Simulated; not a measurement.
Input

```yaml
crystal:
  lattice:
    - [14.0, 0.0, 0.0]
    - [0.0, 14.4, 0.0]
    - [0.0, 0.0, 14.8]
  atoms:
    - { symbol: "Y", position: [0.5, 0.5, 0.5], spin: 3.0 }
  symmetry: { detect: false, time_reversal: true }
hamiltonian:
  xc: revpbe
  pseudopotentials:
    kind: paw
    paw:
      "Y": "pseudopotentials/Y.paw"
basis:
  ecutwfc: 420
  fft_grid_basis: typed
kpoints:
  mp_grid: { grid: [1, 1, 1], shift: [0, 0, 0] }
magnetization:
  spin_polarized: true
scf:
  occupations: { method: fermi_dirac, width: 0.01 }
```

Terminal output

```
Warning: where an SCF of this run starts from atoms to list the orders of its open shells, Y (site 0, from 0) starts with 1.00 μB on its 4d shell, in the place of the 3.00 μB that the deck gives it: its open shells can hold no more by Hund's first rule. To start from spheres of the given moment, type scf.initial_density.shell_occupations: []
Engine: dft, aarch64-unknown-linux-gnu
Pseudopotentials: kind: paw
Pseudopotential: Y, paw, valence charge 11, recommended cutoff 420 eV (normal) 
Functional definition: revPBE
  parameter kappa = 1.245
  parameter beta = 0.06672455060314922
  exchange = pbe_x(kappa = kappa, mu = beta*pi^2/3)
  correlation = pbe_c(beta = beta)
Crystal: 1 atoms, lattice volume = 2983.680 Å³
Basis set: ecut = 420 eV, 58327 PW (Γ)
Bands: 11, of which v1, the nominal top of the filled ones, is band 6 counted from 1 (5 counted from 0)
Symmetry: 1 space group operations
k-points: 1
Non-local potential: Y, projectors of the file, l = 0: 3, l = 1: 2, l = 2: 2, l = 3: 1
PAW form: soft (Blöchl's): semilocal exchange-correlation on the pseudo side does not see the compensation charge
PAW frozen core: Y, regenerated for the run's functional, and the local potential with it (the file was generated under x = pbe(κ = 0.804, μ = 0.2195149727645171), c = pbe(β = 0.06672455060314922))
PAW one-centre angular grid: Y, 590 points (default); XC on 64 Gauss nodes
Initial density: superposition of atomic densities (neutral atoms: chi_scale 0, normalization atom)
Starting moments: Σ|m| = 3 μB on 1 of 1 site
Initial wavefunctions: pseudopotential atomic-orbital guess
Functional: x = revpbe(κ = 1.245, μ = 0.2195149727645171), c = pbe(β = 0.06672455060314922)
iter 1 solved again at ethr=6.05e-4 eV; its pass at ethr=3.10e-3 eV (dr2=6.65e-2 eV) is discarded
SCF iter   1: F=—  HF=-3849.371493 eV  |F-HF|=—  |Δ(HF+E_count)|=         —  Δρ=2.34e-3 (↑2.34e-3 ↓1.10e-4)  dr2=6.67e-2  dr2_m=3.75e-2  M=1.000 μB ∫|m|=1.004 μB  β_m=0.30  ethr=6.05e-4  ⟨swp⟩=1.0  Hψ=185  notcnv=0
Mixer restart at iter 1: flushing history
SCF iter   2: F=—  HF=-3849.418142 eV  |F-HF|=—  |Δ(HF+E_count)|=   4.66e-2  Δρ=1.72e-3 (↑1.72e-3 ↓8.68e-5)  dr2=3.69e-2  dr2_m=2.05e-2  M=1.000 μB ∫|m|=1.006 μB  β_m=0.65  ethr=6.05e-4  ⟨swp⟩=2.0  Hψ=26  notcnv=0
SCF iter   3: F=—  HF=-3849.558890 eV  |F-HF|=—  |Δ(HF+E_count)|=         —  Δρ=3.03e-3 (↑3.03e-3 ↓5.39e-5)  dr2=2.32e-1  dr2_m=6.28e-2  M=1.000 μB ∫|m|=1.032 μB  β_m=1.00  ethr=3.35e-4  ⟨swp⟩=2.5  Hψ=44  notcnv=0  κ⁻¹=1.0e0(r=1)
SCF iter   4: F=—  HF=-3849.577522 eV  |F-HF|=—  |Δ(HF+E_count)|=   1.86e-2  Δρ=7.74e-4 (↑3.39e-4 ↓7.74e-4)  dr2=5.25e-2  dr2_m=3.50e-3  M=1.000 μB ∫|m|=1.183 μB  β_m=0.65  ethr=4.55e-4  ⟨swp⟩=3.0  Hψ=59  notcnv=0
SCF iter   5: F=—  HF=-3849.591848 eV  |F-HF|=—  |Δ(HF+E_count)|=   1.43e-2  Δρ=3.81e-4 (↑2.60e-4 ↓3.81e-4)  dr2=2.15e-3  dr2_m=2.66e-3  M=1.000 μB ∫|m|=1.302 μB  β_m=0.75  ethr=4.55e-4  ⟨swp⟩=3.0  Hψ=44  notcnv=0
SCF iter   6: F=—  HF=-3849.616234 eV  |F-HF|=—  |Δ(HF+E_count)|=   2.44e-2  Δρ=2.89e-4 (↑2.14e-4 ↓2.89e-4)  dr2=9.32e-4  dr2_m=1.63e-3  M=1.000 μB ∫|m|=1.433 μB  β_m=0.69  ethr=1.95e-5  ⟨swp⟩=3.5  Hψ=57  notcnv=0
SCF iter   7: F=—  HF=-3849.645607 eV  |F-HF|=—  |Δ(HF+E_count)|=   2.94e-2  Δρ=6.92e-5 (↑6.92e-5 ↓6.86e-5)  dr2=2.63e-4  dr2_m=5.18e-5  M=1.000 μB ∫|m|=1.677 μB  β_m=0.92  ethr=8.47e-6  ⟨swp⟩=6.0  Hψ=91  notcnv=0
SCF iter   8: F=—  HF=-3849.647097 eV  |F-HF|=—  |Δ(HF+E_count)|=   1.49e-3  Δρ=2.83e-5 (↑2.82e-5 ↓2.83e-5)  dr2=7.22e-5  dr2_m=1.23e-5  M=1.000 μB ∫|m|=1.710 μB  β_m=0.83  ethr=2.39e-6  ⟨swp⟩=2.5  Hψ=44  notcnv=0
SCF iter   9: F=—  HF=-3849.647170 eV  |F-HF|=—  |Δ(HF+E_count)|=   7.34e-5  Δρ=1.48e-5 (↑1.17e-5 ↓1.48e-5)  dr2=2.01e-5  dr2_m=3.46e-6  M=1.000 μB ∫|m|=1.717 μB  β_m=0.68  ethr=6.57e-7  ⟨swp⟩=2.0  Hψ=31  notcnv=0
SCF iter  10: F=—  HF=-3849.647199 eV  |F-HF|=—  |Δ(HF+E_count)|=   2.84e-5  Δρ=3.70e-6 (↑2.50e-6 ↓3.70e-6)  dr2=4.12e-7  dr2_m=1.79e-7  M=1.000 μB ∫|m|=1.724 μB  β_m=0.75  ethr=1.83e-7  ⟨swp⟩=2.0  Hψ=34  notcnv=0
SCF iter  11: F=—  HF=-3849.647199 eV  |F-HF|=—  |Δ(HF+E_count)|=   5.42e-7  Δρ=1.67e-6 (↑1.67e-6 ↓1.29e-6)  dr2=3.47e-8  dr2_m=5.60e-8  M=1.000 μB ∫|m|=1.726 μB  β_m=0.75  ethr=3.75e-9  ⟨swp⟩=3.0  Hψ=36  notcnv=0
SCF iter  12: F=—  HF=-3849.647200 eV  |F-HF|=—  |Δ(HF+E_count)|=   7.41e-7  Δρ=1.64e-7 (↑1.64e-7 ↓1.39e-7)  dr2=2.13e-9  dr2_m=4.03e-10  M=1.000 μB ∫|m|=1.725 μB  β_m=0.74  ethr=3.15e-10  ⟨swp⟩=3.0  Hψ=36  notcnv=0
SCF iter  13: F=-3849.647200 eV  HF=-3849.647200 eV  |F-HF|=2.62e-10  |Δ(HF+E_count)|=   3.32e-9  Δρ=6.64e-8 (↑6.64e-8 ↓4.78e-8)  dr2=7.33e-10  dr2_m=3.22e-11  M=1.000 μB ∫|m|=1.725 μB  ethr=1.94e-11  ⟨swp⟩=1.0  Hψ=64  notcnv=0
SCF 1 converged in 13 iterations: F = -3849.647200 eV  dr2 = 7.33e-10
iteration 13: the least curvature of the free energy that was read at this close is 0.001 (0.103 in the run's own bands): near zero (its residual is 0.007), and the free energy falls along no way that was tried (none was if the reading's last walks met no value under 0.05)
SCF converged after 13 iterations
Magnetization: 1.0000 μB (6.0000 up, 5.0000 down)
Absolute magnetization: 1.7314 μB (∫|ρ↑−ρ↓|, with the PAW one-centre terms)
Spin contamination: 0.2865 ħ² per cell (⟨S²⟩ above its minimum at these occupations)
Per-site moments (μB) at R_I (Å): [(0.9998981317329877, 5.775)]
Free energy (F): -3849.647200 eV
Harris-Foulkes:  -3849.647200 eV  (|F-HF|=2.62e-10)
Internal energy: -3849.647200 eV  (E = F + TS)
E sigma→0 (E₀):  -3849.647200 eV
Fermi energy:    -2.467255 eV
--- Per-component energies (eV) ---
  E_band       = -269.133592
  E_kinetic    = 300.086883
  E_local      = -1685.119623  (includes V_loc(G=0)·N_el)
  E_nonlocal   = 50.934903
  E_hartree    = 655.535669
  E_xc         = -169.479378
  E_vxc        = -193.127114  (∫ρ·V_xc dr)
  E_paw        = -2829.992178  (= ΣΔE_a)
  E_vpaw       = -52.979821  (= ΣTr[D̂ρ^β])
  E_aug_tail   = 0.000003  (compensation charges beyond the density's cutoff)
  E_ewald      = -171.561761
  E_core_change = -0.051719  (= ΣΔE_core)
  E_smearing   = -0.000000  (= −TS)
  E_closure    = 0.000000  (closes the sum)
  Σ components = -3849.647200   (vs F -3849.647200, Δ=0.00e0)
--- Band table (eV) ---
  k-point 0 ↑: bands = ["-47.5472", "-27.5766", "-27.4919", "-27.4919", "-3.8903", "-2.8153", "-2.1123", "-2.1123", "-1.9902", "-1.9709", "-1.3268"]
  k-point 0 ↓: bands = ["-47.2392", "-27.5716", "-26.9214", "-26.9214", "-3.6668", "-1.9800", "-1.9791", "-1.9791", "-1.5330", "-1.4195", "-1.0817"]
```

Timing: a run of the calculation behind this took 13 s on 4 threads of Arm Neoverse V2, with a peak memory of 1.6 GiB. Command: `dft run input.yaml --threads 4 --pin off --max-ram 8192MiB --backend cpu --events-out ev --progress --plain --runs-dir out`. The host was shared, so the time is rough. The program was a development build.
